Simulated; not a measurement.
GdBi and its competing phases

Level of theory: DFT PBE, scalar-relativistic, plane waves, PAW. Settings: cutoff 420 eV, Γ-centred meshes spaced at most about 0.3 Å⁻¹, and about 0.25 Å⁻¹ or finer for metals (2π included), Gaussian smearing. Spin is collinear.

Energies over the elements count from the elements' standard structures at the same level, with no fitted energy shifts.

These are static total energies at zero pressure. Spin–orbit coupling, which can matter for Bi, is left out. The 4f shell of Gd is treated without a Hubbard U, which places its levels poorly. The magnetic state reached may not be the lowest.

The competitors are the elements and 1 reference phase of this chemical system (from databases or known types: GdBi), relaxed at the same level; other known phases may be missing.

The candidate was reached from: ErAg type (Pm-3m).

```yaml
crystal:
  lattice:
    - [3.92601, 0.00000, 0.00000]
    - [0.00000, 3.92601, 0.00000]
    - [0.00000, 0.00000, 3.92601]
  atoms:
    - { symbol: Gd, position: [0.50000, 0.50000, 0.50000] }
    - { symbol: Bi, position: [0.00000, 0.00000, 0.00000] }
```

**Question.** Is it stable, and against what?

**Answer.** Not the lowest form: another structure of the same formula lies lower. Its formation energy is -0.702 eV/atom. The lowest competing phase at this composition is this:

| phase | space group | source | share of atoms | ΔE_f (eV/atom) |
| --- | --- | --- | --- | --- |
| GdBi | Fm-3m (No. 225) | Materials Project | 1.0000 | -0.929 |

The candidate lies 0.23 eV/atom above this phase. The candidate matches no cell in the subsets of the Crystallography Open Database and the Materials Project at hand. The margin is far too high for a likely synthesis. It has the caesium chloride type. It carries parallel moments up to 7.1 μB.
